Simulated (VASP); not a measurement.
Input of a VASP 6.6.1 run:

INCAR

```
SYSTEM = Zn2SnN2
PREC     = Accurate       ! precision mode
ENCUT    = 520            ! plane-wave cutoff, eV
EDIFF    = 1E-6           ! SCF threshold, eV
ISMEAR   = 0              ! smearing method
SIGMA    = 0.1            ! smearing width, eV
LREAL    = .False.        ! projectors in reciprocal space
LASPH    = .True.         ! aspherical terms in the spheres
NELM     = 120            ! most SCF steps
ALGO     = Normal         ! electronic algorithm
ISIF     = 3              ! what is computed and relaxed
LWAVE    = .False.        ! write WAVECAR
LCHARG   = .False.        ! write CHGCAR
GGA      = PE             ! functional
IBRION   = 2              ! ionic algorithm
NSW      = 90             ! ionic steps
EDIFFG   = -0.01          ! ionic threshold
KPAR     = 8
```

File KPOINTS:

```
regular mesh
0
Gamma
  12 12 12
  0 0 0
```

Contents of POSCAR:

```
Zn2SnN2
1.0
   -1.7500000000      1.8380000000      5.6710000000
    1.7500000000     -1.8380000000      5.6710000000
    1.7500000000      1.8380000000     -5.6710000000
Zn Sn N
2 1 2
Direct
    0.2085170200      0.7085170200      0.5000000000
    0.7914829800      0.2914829800      0.5000000000
    0.5000000000      0.0000000000      0.5000000000
    0.3495856100      0.3495856100      0.0000000000
    0.6504143900      0.6504143900      0.0000000000
```

Potentials or basis: VASP PAW PBE potentials, release 64 (Zn, Sn_d, N).

Launch:

```sh
$ cat potpaw_PBE.64/Zn/POTCAR potpaw_PBE.64/Sn_d/POTCAR potpaw_PBE.64/N/POTCAR > POTCAR
$ mpirun -np 8 vasp_std > vasp.out
```

(1) Estimate the relaxed volume.

(2) Predict the band gap on the k mesh.

(3) Predict the relaxed cell.

Answers

(1) 14.65 Å³/atom.

(2) none (metal or under the smearing width).

(3) a = 6.241 Å, b = 6.241 Å, c = 6.241 Å, α = 147.14°, β = 146.10°, γ = 47.93°.

The PBE cell relaxation behind this (5 atoms in its input) took 19 min of wall time on 8 MPI ranks of Intel Xeon Platinum 8559C (Emerald Rapids). The host was shared with other jobs, which can slow a run.
